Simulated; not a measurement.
# HfTe2: a single-point run

Aim: a sound single-point run of HfTe2. The structure is shown as the input types it.

Method: density functional or hybrid calculation with the settings of its input, plane waves (as first typed).

1 further run of the same task is left out (it didn't finish).

**1. The system as given**

The structure is trigonal, space group P-3m1 (No. 164). The conventional cell has a = 3.974 Å, b = 3.974 Å, c = 6.760 Å, α = 90.00°, β = 90.00°, γ = 120.00°. Hf (site symmetry -3m) is surrounded by 6 Te at 2.88 Å. Te (site symmetry 3m) has 3 Hf at 2.88 Å as nearest neighbours.

Coordinates:

```
CELL_PARAMETERS angstrom
3.97431 0.00000 0.00000
-1.98715 3.44185 0.00000
0.00000 0.00000 6.76008
ATOMIC_POSITIONS crystal
Hf 0.00000 0.00000 0.00000
Te 0.33333 0.66667 0.25810
Te 0.66667 0.33333 0.74190
```

**2. Running it**

input.yaml

```yaml
crystal:
  lattice:
    - [3.9743065432, 0.0, 0.0]
    - [-1.9871532716, 3.4418504288, 0.0]
    - [0.0, 0.0, 6.7600781363]
  atoms:
    - { symbol: Hf, position: [0.0, 0.0, 0.0] }
    - { symbol: Te, position: [0.3333333333, 0.6666666667, 0.258095509] }
    - { symbol: Te, position: [0.6666666667, 0.3333333333, 0.741904491] }
kpoints:
  mp_grid: { grid: [6, 6, 4] }
hamiltonian:
  xc: pbesol
scf:
  occupations: { method: fermi_dirac, width: 0.02 }
  n_extra_bands: 4
  max_iter: 91
output:
  forces: true
  stress: true
  eigenvalues: true
basis:
  ecutwfc: 160
```

Command:

```bash
> dft run input.yaml --threads 4 --pin off --max-ram 3686MiB --backend cpu --events-out ev --progress --plain --runs-dir out
```

Q: Will this input give a usable result? If not, why, and what should change?

The run converged and reported no error, with warnings (cutoff below recommended). It gives a largest force of 2.9 eV/Å, which is large; a structure far from rest gives such values too, whatever the setting.

In the input, basis.ecutwfc is 160. The basis cutoff is far too low: the plane waves can't represent the orbitals near the cores. The potentials' recommended cutoff is 420 eV.

To check: delete basis.ecutwfc (the default then holds).

Time and hardware: of two timed runs behind this (inputs of 3 atoms), the shorter took 1.2 s of wall time and the longer 3.2 s, on 4 threads of Arm Neoverse N1. For example: PBEsol single point, 3.2 s. The hosts were shared, so the times are rough. The program was a development build.
